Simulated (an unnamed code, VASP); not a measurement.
One calculation of TiB5, two programs

```
Ti B
1.0
     4.27959    0.00000    0.00000
    -2.13980    3.70623    0.00000
     0.00000    0.00000    3.48243
Ti B
1 5
Direct
  0.00000 0.00000 0.00000
  0.00000 0.50000 0.50000
  0.33333 0.66667 0.00000
  0.66667 0.33333 0.00000
  0.50000 0.00000 0.50000
  0.50000 0.50000 0.50000
```

Change from the starting cell: species swapped into the ErNi5 type (P6/mmm, No. 191).

Alike in both runs: task relaxation of cell and atoms; functional PBE; k mesh 6 × 6 × 6; occupations gaussian, width 0.1 eV; no spin polarisation.

|  | VASP | unnamed code |
| --- | --- | --- |
| version | VASP 6.6.1 | unnamed code |
| potentials or method | VASP PAW PBE potentials, release 64 (Ti_sv, B) | scalar-relativistic, plane waves, PAW |
| plane-wave cutoff (eV) | 600 | 420 |
| valence electrons in the cell | 27 | 27 |

```csv
,VASP,unnamed code,unnamed code less VASP
"gap on the k mesh at the Fermi level, each at its own relaxed structure (eV)",none,none,-
relaxed volume (Å³/atom),7.22,7.23,+0.004
relaxed cell length with the largest relative difference (Å),2.889,2.887,-0.0018
energy change over the relaxation (meV/atom),-428,-428,-0.1
```

A gap of «none» marks a metal or a gap that the smearing closes.

Caveats: the volume moved by over 15 %.

Run times:

|  | VASP | unnamed code |
| --- | --- | --- |
| wall time | not given | 9.2 s |
| run on | 1 core | 1 thread |
| processor | Intel Xeon 6975P-C (Granite Rapids) | Intel Xeon 6975P-C (Granite Rapids) |
| launch command | `mpirun -np 1 vasp_std > vasp.out` | `dft run input.yaml --threads 1 --pin off --max-ram 2048MiB --backend cpu --events-out ev --progress --plain --runs-dir out` |

Each time is that of a single run on a host shared with other jobs, which can slow it. The unnamed code's time covers its whole relaxation, of 8 steps. The unnamed code was a development build.
